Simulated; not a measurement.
# TiS: single point with PBE0

TiS:

```
Ti S
1.0
     3.60866    0.00000    0.00000
    -1.80433    3.12519    0.00000
     0.00000    0.00000    3.52187
Ti S
1 1
Direct
  0.00000 0.00000 0.00000
  0.66667 0.33333 0.50000
```

The cell comes from a database or a generator and needn't be the stable form of this composition.

| Quantity | Value |
| --- | --- |
| Program | unnamed code |
| Task | single point |
| Functional | PBE0 |
| Potentials or basis | built-in PAW |
| Cutoff | 420 eV (not typed: the program's choice for these potentials) |
| k mesh | 5 × 5 × 4 |
| Occupations | fermi-dirac, width 0.05 eV |
| Spin | no spin polarisation |

- Pressure: -25.2 GPa
- Band gap on the k mesh: none (metal or under the smearing width)

Stress tensor (GPa, compression positive):
```
-23.74   0.00   0.00
  0.00 -23.74   0.00
  0.00   0.00 -28.02
```

Levels at points of the mesh, in eV from the Fermi level:
| k point | band 5 | band 6 | band 7 | band 8 | band 9 | band 10 | band 11 | band 12 | band 13 |
| --- | --- | --- | --- | --- | --- | --- | --- | --- | --- |
| (0.00, 0.00, 0.00) | -16.64 | -3.90 | -3.90 | -3.72 | -2.46 | 1.82 | 1.82 | 2.24 | 2.24 |
| (0.00, 0.00, -0.50) | -15.73 | -8.18 | -3.33 | -3.33 | 0.00 | 0.00 | 1.22 | 2.15 | 2.15 |

It took 27 s on 1 × NVIDIA H100 80GB HBM3 with 2 threads of AMD EPYC 7R13 Processor (Zen 3) (shared host), peak memory 1.7 GiB.

Caveat: the k mesh is coarse (spacing up to 0.45 Å⁻¹), so the values aren't converged, least of all with exact exchange; so large a pressure means that the cell lies far from this level's equilibrium, or that cutoff or potentials fall short; the PAW data sets come from PBE, with cores solved anew for the run's functional, which leaves a small shift of forces and pressure; the thresholds are loose for stress.
